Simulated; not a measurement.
BeF2: phonons across the zone

All numbers below come from DFT PBE, scalar-relativistic, plane waves, PAW. Cutoff 420 eV, 6×6×6 k-points (Γ-centred), fixed occupations. No spin polarisation. Phonons by linear response, acoustic sum rule imposed.

Equilibrium structure at this level:
```
CELL_PARAMETERS angstrom
0.00000 3.60022 3.60022
3.60022 0.00000 3.60022
3.60022 3.60022 0.00000
ATOMIC_POSITIONS crystal
Be 0.00000 0.00000 0.00000
Be 0.25000 0.25000 0.25000
F 0.62500 0.12500 0.12500
F 0.12500 0.62500 0.12500
F 0.12500 0.12500 0.62500
F 0.12500 0.12500 0.12500
```

The structure comes from a generated guess, relaxed at this level; another structure or a mixture of phases may lie lower. The q mesh is coarse, so values between its points are rough.

Force constants from linear response on a 2×2×2 q mesh.

Question: Is the structure dynamically stable on the q mesh?

Answer: No: at q = (0.000, 0.000, -0.500) a mode is imaginary, 59i cm⁻¹.

Question: Give the frequencies (cm⁻¹) at the zone-boundary points of high symmetry (interpolated where a point lies off the q mesh).

Answer:
| point | q | frequencies |
| --- | --- | --- |
| X | 0.500 0.000 0.500 | 41i 41i 182 182 213 213 240 240 318 318 508 508 732 732 786 786 885 885 |
| U | 0.625 0.250 0.625 | 43i 117 154 162 179 219 230 253 330 339 469 522 732 750 783 814 865 866 |
| K | 0.375 0.375 0.750 | 43i 117 154 162 179 219 230 253 330 339 469 522 732 750 783 814 865 866 |
| L | 0.500 0.500 0.500 | 59i 28i 28i 198 198 215 215 237 352 352 405 604 732 732 777 777 863 891 |
| W | 0.500 0.250 0.750 | 107 107 129 129 208 208 243 243 337 337 491 491 742 742 807 807 859 859 |

Cost: the PBE phonon run behind this needed 3.1 min of wall time on one thread of Arm Neoverse V1, with a peak memory of 0.83 GiB. Command: `dft run input.yaml --threads 1 --pin off --max-ram 2560MiB --backend cpu --events-out ev --progress --plain --runs-dir out`. The host was shared with other jobs. The program was a development build.
